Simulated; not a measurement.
## BeZn5Te6: competing structures

The calculation used DFT PBE, scalar-relativistic, plane waves, PAW. All cells share a 420 eV cutoff and Γ-centred k meshes spaced at most about 0.3 Å⁻¹ (about 0.25 or finer for metals, 2π included). No spin polarisation.

The zero of energy is the elements' standard structures at the same level; no fitted shifts are applied.

All energies are static (0 K, no zero-point motion). The comparison covers the computed candidates alone. For metals, differences of a few meV/atom aren't resolved. These runs have no spin–orbit coupling, which can matter for Te. Kohn–Sham gaps at this level usually fall short of measured ones. The missing spin–orbit coupling can work the other way here. The reference form of Te is held partly by dispersion forces, which this level lacks.

Invented guesses were relaxed alike, and ends that match in structure were merged. ΔE counts from the first row. Coordination counts Te atoms around Be and Zn (those within 1.25 times the shortest such distance or 1.15 times the sum of covalent radii; a plus sign parts nearer from farther groups; a slash parts the counts of unlike sites). The ends were matched against large subsets of the Crystallography Open Database and the Materials Project, so a missing match doesn't prove that a structure is unreported.

| # | reached from | type and space group | atoms | Å³/atom | coordination | ΔE (meV/atom) | gap on mesh (eV) | in databases |
| --- | --- | --- | --- | --- | --- | --- | --- | --- |
| 1 | Be and Zn ordered on zinc blende sites | P-4m2 (No. 115) | 12 | 28.3 | Be 4, Zn 4 | 0 | 1.35 | no match |
| 2 | Be and Zn ordered on rock salt sites | P4/mmm (No. 123) | 12 | 23.7 | Be 2+4, Zn 4+2/5+1/6 | 319 | 0.00 | no match |
| 3 | Be and Zn ordered on rock salt sites | P-3m1 (No. 164) | 12 | 23.2 | Be 6, Zn 6 | 325 | 0.00 | no match |

The lowest: Space group P-4m2 (No. 115), tetragonal, a = 4.303 Å, c = 18.343 Å. Around Be lie 4 Te at 2.52 Å; Zn on a site of symmetry 2mm is surrounded by 4 Te at 2.66–2.67 Å; around Zn on a second site of symmetry 2mm lie 4 Te at 2.66 Å; Zn on a site of symmetry -4m2 is surrounded by 4 Te at 2.66 Å; Te on its first site is surrounded by 2 Be at 2.52 Å and 2 Zn at 2.67 Å; 2 more sites not described. Its energy over the elements is −0.436 eV/atom. It lies below the elements, which doesn't yet make it stable against other compounds or structures. An observed structure of this formula, if there is one, may be missing.

```xyz
12
Lattice="4.3034 0.0000 0.0000 0.0000 4.3034 0.0000 0.0000 0.0000 18.3426" Properties=species:S:1:pos:R:3 pbc="T T T"
Be    0.0000    0.0000    0.0000
Zn    2.1517    2.1517    2.8977
Zn    0.0000    0.0000    6.0337
Zn    2.1517    2.1517    9.1713
Zn    0.0000    0.0000   12.3090
Zn    2.1517    2.1517   15.4449
Te    2.1517    0.0000    1.3166
Te    0.0000    2.1517    4.4648
Te    2.1517    0.0000    7.6024
Te    0.0000    2.1517   10.7402
Te    2.1517    0.0000   13.8779
Te    0.0000    2.1517   17.0260
```

The second: Space group P4/mmm (No. 123), tetragonal, a = 4.019 Å, c = 17.592 Å. Be is surrounded by 2 Te at 2.51 Å and 4 Te at 2.84 Å; around Zn on a site of symmetry 4mm lie 6 Te at 2.77–2.89 Å; Zn on a second site of symmetry 4mm is surrounded by 5 Te at 2.84–2.86 Å and 1 Te at 3.45 Å; Te on a site of symmetry 4/mmm has 4 Be at 2.84 Å and 2 Zn at 2.89 Å; 4 more sites not described. Counting Te atoms around Be and Zn, the first has Be 4, Zn 4 and the second has Be 2+4, Zn 4+2/5+1/6. Shaken at random and relaxed again, row 1 came back. Cells without such a test can be saddle points.

```
CELL_PARAMETERS angstrom
4.01874 0.00000 0.00000
0.00000 4.01874 0.00000
0.00000 0.00000 17.59243
ATOMIC_POSITIONS crystal
Be 0.50000 0.50000 0.00000
Zn 0.00000 0.00000 0.83600
Zn 0.00000 0.00000 0.16400
Zn 0.50000 0.50000 0.33868
Zn 0.00000 0.00000 0.50000
Zn 0.50000 0.50000 0.66132
Te 0.00000 0.00000 0.00000
Te 0.50000 0.50000 0.14244
Te 0.00000 0.00000 0.32125
Te 0.50000 0.50000 0.50000
Te 0.00000 0.00000 0.67875
Te 0.50000 0.50000 0.85756
```

Some structure types and database cells were kept out of the candidates from the start, so a known form may be missing.
